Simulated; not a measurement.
The calculation used an electronic-structure code, DFT PBE, scalar-relativistic, plane waves, PAW. All cells share a 420 eV cutoff and Γ-centred k meshes spaced at most about 0.3 Å⁻¹ (about 0.25 or finer for metals, 2π included). No spin polarisation.

All energies are static (0 K, no zero-point motion).

Compare these two cells of Li3IrSe3, each relaxed at this level.

A.

```
CELL_PARAMETERS angstrom
4.18516 0.00000 0.00000
-2.09258 3.62445 0.00000
0.00000 0.00000 8.57777
ATOMIC_POSITIONS crystal
Li 0.33333 0.66667 0.96785
Li 0.33333 0.66667 0.35670
Li 0.33333 0.66667 0.65287
Ir 0.00000 0.00000 0.14293
Se 0.00000 0.00000 0.47142
Se 0.66667 0.33333 0.19481
Se 0.00000 0.00000 0.85346
```

B.

```
CELL_PARAMETERS angstrom
4.76370 0.00000 0.00000
0.00000 4.76370 0.00000
0.00000 0.00000 7.24205
ATOMIC_POSITIONS crystal
Li 0.50000 0.00000 0.45498
Li 0.00000 0.50000 0.45498
Li 0.00000 0.00000 0.91271
Ir 0.50000 0.50000 0.68122
Se 0.50000 0.00000 0.80606
Se 0.00000 0.50000 0.80606
Se 0.50000 0.50000 0.33401
```

Question: Which form is favoured at zero pressure, and by what margin per atom?

Answer: A is lower, by 56 meV/atom. A has space group P3m1 (No. 156), 18.6 Å³/atom and no gap on its mesh; B has space group P4mm (No. 99), 23.5 Å³/atom and no gap. Counting Se atoms around Ir and Li (those within 1.25 times the shortest such distance or 1.15 times the sum of covalent radii; a plus sign parts nearer from farther groups; a slash parts the counts of unlike sites), A has Li 3+3/6, Ir 4+1 and B has Li 3/4, Ir 5. In A, Li on its first site has 3 Se at 2.61 Å, 1 Li at 2.70 Å, 3 Ir at 2.84 Å, 3 Se at 3.10 Å and 1 Li at 3.34 Å; Ir has 4 Se at 2.46–2.48 Å, 1 Se at 2.82 Å, 3 Li at 2.84 Å and 3 Li at 3.03 Å; Se on its first site is surrounded by 3 Li at 2.61 Å, 1 Ir at 2.82 Å, 3 Li at 2.87 Å and 4 Se at 3.28–3.39 Å; 4 more sites not described. In B, Li on a site of symmetry 2mm is surrounded by 3 Se at 2.54 Å and 2 Ir at 2.89 Å; Ir has 5 Se at 2.51–2.55 Å and 4 Li at 2.89 Å; Se on a site of symmetry 2mm is surrounded by 3 Li at 2.50–2.54 Å and 2 Ir at 2.55 Å; 2 more sites not described. Both come from invented guesses.

Weakly bound directions are ill-defined at this level, which has no dispersion term (P4mm), and this can change margins and order among such cells. Spin–orbit coupling, which can matter for Ir, is left out. Cells relaxed within their symmetry can be saddle points.
